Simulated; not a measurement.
# ThSi2 (AlB2-type structure)

Level of theory: DFT, r²SCAN, scalar-relativistic, no spin polarisation; plane waves to 500 eV with PAW datasets, 10×10×8 k-mesh, Gaussian smearing of 0.05 eV. The datasets are the program's generated set soft_2.

```xyz
3
Lattice="4.1120 0.0000 0.0000 -2.0560 3.5611 0.0000 0.0000 0.0000 4.1806" Properties=species:S:1:pos:R:3 pbc="T T T"
Th    0.0000    0.0000    0.0000
Si    0.0000    2.3741    2.0903
Si    2.0560    1.1870    2.0903
```

The start was a prototype's sites filled with these elements; the Crystallography Open Database holds the compound in this structure.

Cell and atoms are those of this level's equilibrium.

The cell has space group P6/mmm (read at 0.01 Å). In it the stress is 0.02, 0.02, -0.05, 0.00, 0.00, 0.00 GPa and the largest force component 0.000 eV/Å. Each change below starts from this cell, without further relaxation. Stress is in GPa, positive in compression, in the order xx, yy, zz, yz, xz, xy; energies are counted from the cell above and are free energies with the smearing's entropy, which match forces and stress in a metal.

What happens when atom 2 (Si) is moved by 0.12 Å along y?

The energy changes by 70.9 meV per cell, and the force on it along the shift is -1.260 eV/Å (−F/u = 10.50 eV/Å²). Stress: -0.65, 2.20, 0.48, 0.00, 0.00, 0.00.
```tsv
atom	Fx (eV/Å)	Fy	Fz
Th1	0.000	0.240	0.000
Si2	0.000	-1.260	0.000
Si3	0.000	1.019	0.000
```
In a harmonic crystal the energy would rise by −½F·u = ½ × 10.50 × 0.12² eV = 75.6 meV, close to the run's value; the rest is anharmonic or numerical.

A single strain component, atoms carried along, gave the stress 0.06, 0.15, 0.03, -1.80, 0.00, 0.00. Which component, and about how large?

An engineering strain of 2 % in yz; the energy changes by 6.9 meV per cell.

All atoms and the cell are disturbed at random:
```
CELL_PARAMETERS angstrom
4.11106 0.01046 -0.01946
-2.04647 3.54337 0.01516
-0.01979 0.00637 4.12404
ATOMIC_POSITIONS crystal
Th 0.98889 0.01941 0.99050
Si 0.33712 0.64635 0.51034
Si 0.67399 0.33424 0.49916
```
Give the energy change, the stress and the forces.

129.0 meV per cell; stress 3.20, 2.12, 4.54, -0.75, 1.24, -0.78 GPa.
```tsv
atom	Fx (eV/Å)	Fy	Fz
Th1	0.609	-0.588	0.741
Si2	-0.532	0.871	-0.454
Si3	-0.077	-0.283	-0.287
```

Scalar-relativistic only: spin–orbit splittings of the heavy atoms' levels are missing.

The silicon displacement mainly probes the honeycomb net. The other Si takes up 1.019 eV/Å of the recoil and Th only 0.240 eV/Å, as expected for directional, largely sp²-like σ bonds within the layer and softer, more polar Th-Si contacts. The shift shortens one Si-Si bond head-on while slightly stretching the other two, which explains the strong compression along y and the weak tension along x. Steeper repulsion in the shortened bond probably also accounts for most of the departure from harmonic behaviour.

This stress pattern reveals a coupling between in-plane strain and the relative motion of the two Si atoms, so relaxing the atoms would soften the lattice against in-plane shear. For the yz shear, symmetry forbids such a coupling to first order, and the stress of -1.80 GPa therefore reflects the true elastic response despite the clamped atoms. The restoring forces support stability only against the distortions sampled; they don't settle whether the flat net resists puckering or is favoured over the tetragonal form with its three-dimensional silicon network.

Time and hardware: 4 timed runs behind this (r2SCAN single point; inputs of 3 atoms) took 11 to 30 s of wall time each, on 4 threads of Arm Neoverse V1. Launch command: `dft run input.yaml --threads 4 --pin off --max-ram 8192MiB --backend cpu --events-out ev --progress --plain --runs-dir out`. The hosts were shared with other jobs. The program was a development build.
